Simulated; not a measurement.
An input:

```yaml
crystal:
  lattice:
    - [-1.3471899782, 1.3471899782, 1.3471899782]
    - [1.3471899782, -1.3471899782, 1.3471899782]
    - [1.3471899782, 1.3471899782, -1.3471899782]
  atoms:
    - { symbol: Co, position: [0.0, 0.0, 0.0], spin: 1.826 }
hamiltonian:
  xc: pbe
  pseudopotentials:
    kind: paw
    paw:
      Co: "pseudopotentials/Co.paw"
basis:
  ecutwfc: 420
  fft_grid_basis: typed
kpoints:
  mp_grid: { grid: [18, 18, 18], shift: [0, 0, 0] }
magnetization:
  spin_polarized: true
scf:
  occupations: { method: fermi_dirac, width: 0.05 }
  lower_state_search: "off"
output:
  stress: true
```

and its output:

```
Engine: dft, x86_64-unknown-linux-gnu
Pseudopotentials: kind: paw
Pseudopotential: Co, paw, valence charge 17, recommended cutoff 420 eV (normal) 
Functional definition: PBE
  parameter kappa = 0.804
  parameter beta = 0.06672455060314922
  exchange = pbe_x(kappa = kappa, mu = beta*pi^2/3)
  correlation = pbe_c(beta = beta)
Crystal: 1 atoms, lattice volume = 9.780 Å³
Basis set: ecut = 420 eV, 201 PW (Γ)
Bands: 14, of which v1, the nominal top of the filled ones, is band 9 counted from 1 (8 counted from 0)
Symmetry: 48 space group operations
Space group: Im-3m (ITA 229), of the structure as read, at distance tolerance 2.1e-5 Å
Magnetic group: BNS 229.140 (UNI 1642), of the structure as read, at distance tolerance 2.1e-5 Å
k-points: 195 of 5832
Non-local potential: Co, projectors of the file, l = 0: 3, l = 1: 2, l = 2: 3, l = 3: 1
PAW form: soft (Blöchl's): semilocal exchange-correlation on the pseudo side does not see the compensation charge
PAW one-centre angular grid: Co, 590 points (default); XC on 64 Gauss nodes
Initial density: superposition of atomic densities (chi_scale 0.1, normalization cell)
Starting moments: Σ|m| = 1.826 μB on 1 of 1 site
Initial wavefunctions: pseudopotential atomic-orbital guess
Functional: x = pbe(κ = 0.804, μ = 0.2195149727645171), c = pbe(β = 0.06672455060314922)
iter 1 solved again at ethr=1.09e-3 eV; its pass at ethr=3.10e-3 eV (dr2=1.86e-1 eV) is discarded
SCF iter   1: F=—  HF=-5125.871182 eV  |F-HF|=—  |Δ(HF+E_count)|=         —  Δρ=6.05e-2 (↑1.83e-2 ↓6.05e-2)  dr2=1.86e-1  dr2_m=9.72e-2  M=1.659 μB ∫|m|=1.679 μB  β_m=0.30  ethr=1.09e-3  ⟨swp⟩=1.0  Hψ=35525  notcnv=0
SCF iter   2: F=—  HF=-5125.882530 eV  |F-HF|=—  |Δ(HF+E_count)|=   1.13e-2  Δρ=2.71e-2 (↑2.63e-2 ↓2.71e-2)  dr2=5.09e-3  dr2_m=5.79e-2  M=1.648 μB ∫|m|=1.687 μB  β_m=1.00  ethr=1.09e-3  ⟨swp⟩=2.6  Hψ=9490  notcnv=0
SCF iter   3: F=—  HF=-5125.905571 eV  |F-HF|=—  |Δ(HF+E_count)|=   2.30e-2  Δρ=1.23e-2 (↑7.43e-3 ↓1.23e-2)  dr2=4.00e-3  dr2_m=5.31e-3  M=1.644 μB ∫|m|=1.729 μB  β_m=1.00  ethr=3.00e-5  ⟨swp⟩=2.3  Hψ=12828  notcnv=0  defer=89
SCF iter   4: F=—  HF=-5125.916692 eV  |F-HF|=—  |Δ(HF+E_count)|=   1.11e-2  Δρ=4.73e-3 (↑4.73e-3 ↓1.11e-3)  dr2=1.79e-3  dr2_m=3.65e-4  M=1.644 μB ∫|m|=1.744 μB  β_m=1.00  ethr=2.35e-5  ⟨swp⟩=2.1  Hψ=11052  notcnv=0  defer=128
SCF iter   5: F=—  HF=-5125.928656 eV  |F-HF|=—  |Δ(HF+E_count)|=   1.20e-2  Δρ=2.39e-3 (↑2.39e-3 ↓1.42e-3)  dr2=1.73e-4  dr2_m=2.30e-4  M=1.649 μB ∫|m|=1.754 μB  β_m=1.00  ethr=1.05e-5  ⟨swp⟩=2.1  Hψ=7181  notcnv=0  defer=128
SCF iter   6: F=—  HF=-5125.935759 eV  |F-HF|=—  |Δ(HF+E_count)|=   7.10e-3  Δρ=1.10e-3 (↑1.10e-3 ↓7.38e-4)  dr2=7.42e-6  dr2_m=7.36e-5  M=1.653 μB ∫|m|=1.760 μB  β_m=1.00  ethr=1.02e-6  ⟨swp⟩=2.0  Hψ=8675  notcnv=0  defer=128
SCF iter   7: F=—  HF=-5125.939915 eV  |F-HF|=—  |Δ(HF+E_count)|=   4.16e-3  Δρ=8.01e-4 (↑6.62e-4 ↓8.01e-4)  dr2=2.50e-6  dr2_m=4.51e-5  M=1.656 μB ∫|m|=1.765 μB  β_m=0.30  ethr=4.37e-8  ⟨swp⟩=2.0  Hψ=8820  notcnv=0  defer=128
Mixer restart at iter 7: flushing history
spin-set hold released at iteration 7 (site moments contracting): the magnetisation degrees of freedom join the quasi-Newton model from the next iteration; the mixer history was flushed
SCF iter   8: F=—  HF=-5125.942477 eV  |F-HF|=—  |Δ(HF+E_count)|=   2.56e-3  Δρ=1.07e-3 (↑9.14e-4 ↓1.07e-3)  dr2=3.59e-6  dr2_m=8.41e-5  M=1.658 μB ∫|m|=1.768 μB  β_m=0.65  ethr=1.47e-8  ⟨swp⟩=2.1  Hψ=8897  notcnv=0  defer=128
SCF iter   9: F=—  HF=-5125.945312 eV  |F-HF|=—  |Δ(HF+E_count)|=   2.84e-3  Δρ=1.02e-3 (↑7.19e-4 ↓1.02e-3)  dr2=5.14e-6  dr2_m=6.63e-5  M=1.666 μB ∫|m|=1.778 μB  β_m=0.82  ethr=1.47e-8  ⟨swp⟩=3.0  Hψ=11587  notcnv=0  defer=128
SCF iter  10: F=—  HF=-5125.945347 eV  |F-HF|=—  |Δ(HF+E_count)|=   3.49e-5  Δρ=5.87e-4 (↑5.87e-4 ↓5.12e-4)  dr2=6.01e-5  dr2_m=2.33e-7  M=1.667 μB ∫|m|=1.780 μB  β_m=0.57  ethr=1.47e-8  ⟨swp⟩=2.3  Hψ=9309  notcnv=0  defer=128
SCF iter  11: F=—  HF=-5125.945334 eV  |F-HF|=—  |Δ(HF+E_count)|=   1.35e-5  Δρ=2.56e-4 (↑5.97e-5 ↓2.56e-4)  dr2=4.73e-6  dr2_m=9.58e-7  M=1.667 μB ∫|m|=1.780 μB  β_m=0.48  ethr=1.47e-8  ⟨swp⟩=2.1  Hψ=8883  notcnv=0  defer=128
SCF iter  12: F=—  HF=-5125.945333 eV  |F-HF|=—  |Δ(HF+E_count)|=   9.20e-7  Δρ=5.50e-5 (↑1.38e-5 ↓5.50e-5)  dr2=1.09e-7  dr2_m=8.96e-8  M=1.667 μB ∫|m|=1.780 μB  β_m=0.74  ethr=1.47e-8  ⟨swp⟩=2.2  Hψ=7240  notcnv=0  defer=128
SCF iter  13: F=-5125.945333 eV  HF=-5125.945333 eV  |F-HF|=3.64e-12  |Δ(HF+E_count)|=   3.64e-8  Δρ=6.79e-6 (↑3.65e-6 ↓6.79e-6)  dr2=1.21e-9  dr2_m=2.16e-9  M=1.667 μB ∫|m|=1.780 μB  ethr=5.88e-10  ⟨swp⟩=3.7  Hψ=15121  notcnv=0
SCF 1 converged in 13 iterations: F = -5125.945333 eV  dr2 = 1.21e-9
SCF converged after 13 iterations
Magnetization: 1.6669 μB (9.3334 up, 7.6666 down)
Absolute magnetization: 1.7806 μB (∫|ρ↑−ρ↓|, with the PAW one-centre terms)
Spin contamination: 0.0212 ħ² per cell (⟨S²⟩ above its minimum at these occupations)
Per-site moments (μB) at R_I (Å): [(1.7178546649584874, 0.9625281144971286)]
Free energy (F): -5125.945333 eV
Harris-Foulkes:  -5125.945333 eV  (|F-HF|=3.64e-12)
Internal energy: -5125.934966 eV  (E = F + TS)
E sigma→0 (E₀):  -5125.940150 eV
Entropy (-TS):   -0.010367 eV (-10.367 meV/atom)
Fermi energy:    21.518922 eV
--- Per-component energies (eV) ---
  E_band       = -204.904885
  E_kinetic    = 456.820432
  E_local      = -2682.111696  (includes V_loc(G=0)·N_el)
  E_nonlocal   = 454.646040
  E_hartree    = 1131.127418
  E_xc         = -160.194060
  E_vxc        = -206.810240  (∫ρ·V_xc dr)
  E_paw        = -1515.806432  (= ΣΔE_a)
  E_vpaw       = -489.706623  (= ΣTr[D̂ρ^β])
  E_aug_tail   = 0.000070  (compensation charges beyond the density's cutoff)
  E_ewald      = -2810.416739
  E_smearing   = -0.010367  (= −TS)
  E_closure    = -0.000000  (closes the sum)
  Σ components = -5125.945333   (vs F -5125.945333, Δ=0.00e0)
--- Stress (GPa, compression-positive) ---
       34.699960       0.000000       0.000000
        0.000000      34.699960       0.000000
        0.000000      -0.000000      34.699960
  P = ⅓ Tr σ = 34.7000 GPa (347.000 kbar)
```

Command:

```sh
dft run input.yaml --threads 1 --pin off --max-ram 3584MiB --backend cpu --events-out ev --progress --plain --runs-dir out
```

On 1 thread of Intel(R) Xeon(R) Platinum 8259CL CPU @ 2.50GHz (Skylake/Cascade Lake) (shared host) this took about 8.2 s of wall time and 7.7 s of CPU time.
